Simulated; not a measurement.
Level of theory: DFT PBE, scalar-relativistic, plane waves, PAW. Settings: cutoff 420 eV, Γ-centred meshes spaced at most about 0.3 Å⁻¹, and about 0.25 Å⁻¹ or finer for metals (2π included), Gaussian smearing. No spin polarisation.

These are static total energies at zero pressure.

Compare these two cells of Lu2ScN3, each relaxed at this level.

A.

```xyz
6
Lattice="2.3116 -5.3124 0.0000 2.3116 5.3124 0.0000 0.0000 0.0000 3.4599" Properties=species:S:1:pos:R:3 pbc="T T T"
Lu    2.3116   -1.5566    1.7299
Lu    2.3116    1.5566    1.7299
Sc    0.0000    0.0000    0.0000
N     2.3116    3.7876    1.7299
N     2.3116   -3.7876    1.7299
N     2.3116    0.0000    0.0000
```

B.

```xyz
6
Lattice="4.7841 0.0000 0.0000 -2.3920 4.1431 0.0000 0.0000 0.0000 4.3244" Properties=species:S:1:pos:R:3 pbc="T T T"
Lu    0.0000    2.7621    0.0000
Lu    2.3920    1.3810    0.0000
Sc    0.0000    0.0000    2.1622
N     0.0000    2.7621    2.1622
N     2.3920    1.3810    2.1622
N     0.0000    0.0000    0.0000
```

Question: Which form is favoured at zero pressure, and by what margin per atom?

Answer: A is lower, by 1.41 eV/atom. A has space group Cmmm (No. 65), 14.2 Å³/atom and a gap of 0.03 eV on its mesh; B has space group P6/mmm (No. 191), 14.3 Å³/atom and no gap. Counting N atoms around Lu and Sc (those within 1.25 times the shortest such distance or 1.15 times the sum of covalent radii, 1.27 where that leaves under three; a plus sign parts nearer from farther groups), A has Lu 5, Sc 6 and B has Lu 2+3, Sc 2+6. In A, Lu has 5 N at 2.23–2.33 Å, 3 Lu at 3.11–3.19 Å and 4 Sc at 3.28 Å; Sc has 6 N at 2.31 Å and 8 Lu at 3.28 Å; N on a site of symmetry m2m has 3 Lu at 2.23–2.31 Å and 2 Sc at 2.31 Å; 1 more site not described. In B, Lu has 2 N at 2.16 Å, 3 Lu at 2.76 Å, 3 N at 2.76 Å, 6 N at 3.51 Å and 6 Sc at 3.51 Å; Sc is surrounded by 2 N at 2.16 Å, 6 N at 2.76 Å and 12 Lu at 3.51 Å; around N on a site of symmetry -6m2 lie 2 Lu at 2.16 Å; 1 more site not described. Both come from invented guesses. The lowest form computed isn't among them: it has Lu and Sc ordered on rock salt sites, space group P-3m1 (No. 164), 12.8 Å³/atom and lies 225 meV/atom below the best shown.

Cells relaxed within their symmetry can be saddle points. Some candidate types were left out of the draw beforehand, so a known form may be missing.
